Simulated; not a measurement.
Level of theory: DFT PBE, scalar-relativistic, plane waves, PAW. Settings: cutoff 420 eV, Γ-centred meshes spaced at most about 0.3 Å⁻¹, and about 0.25 Å⁻¹ or finer for metals (2π included), Gaussian smearing. No spin polarisation.

Temperature and zero-point effects are left out.

**Question.** Which of these relaxed structures of Bi2Se5 is the lowest in energy?
A.

```xyz
7
Lattice="4.0899 0.0000 0.0000 -2.0449 3.5419 0.0000 0.0000 0.0000 15.9677" Properties=species:S:1:pos:R:3 pbc="T T T"
Bi    2.0449    1.1806   13.9752
Bi    0.0000    2.3613    1.9925
Se    0.0000    2.3613   12.3578
Se    0.0000    0.0000    6.8896
Se    0.0000    0.0000    9.0781
Se    2.0449    1.1806    3.6099
Se    0.0000    0.0000    0.0000
```

B.

```xyz
7
Lattice="-3.6816 3.6816 3.8839 3.6816 -3.6816 3.8839 3.6816 3.6816 -3.8839" Properties=species:S:1:pos:R:3 pbc="T T T"
Bi    3.6816    0.0000    1.9419
Bi    0.0000    3.6816    1.9419
Se    1.5416    5.1934    0.0000
Se    2.1400   -1.5118    3.8839
Se    1.5118    2.1400    3.8839
Se    2.1698    1.5416    0.0000
Se    0.0000    0.0000    0.0000
```

**Answer.** A. The other, B, lies 65 meV/atom higher. Forms: A P-3m1; B I4/m. Counting Se atoms around Bi (those within 1.25 times the shortest such distance or 1.15 times the sum of covalent radii, 1.27 where that leaves under three; a plus sign parts nearer from farther groups): A has Bi 6; B has Bi 4+4. A holds Se–Se pairs (shortest 2.19 Å); in B the shortest Se–Se distance is 2.66 Å, near bonding range too. Both come from invented guesses.

Weakly bound directions are ill-defined at this level, which has no dispersion term (P-3m1), and this can change margins and order among such cells. These runs have no spin–orbit coupling, which can matter for Bi. Cells relaxed within their symmetry can be saddle points. Some structure types and database cells were kept out of the candidates from the start, so a known form may be missing.
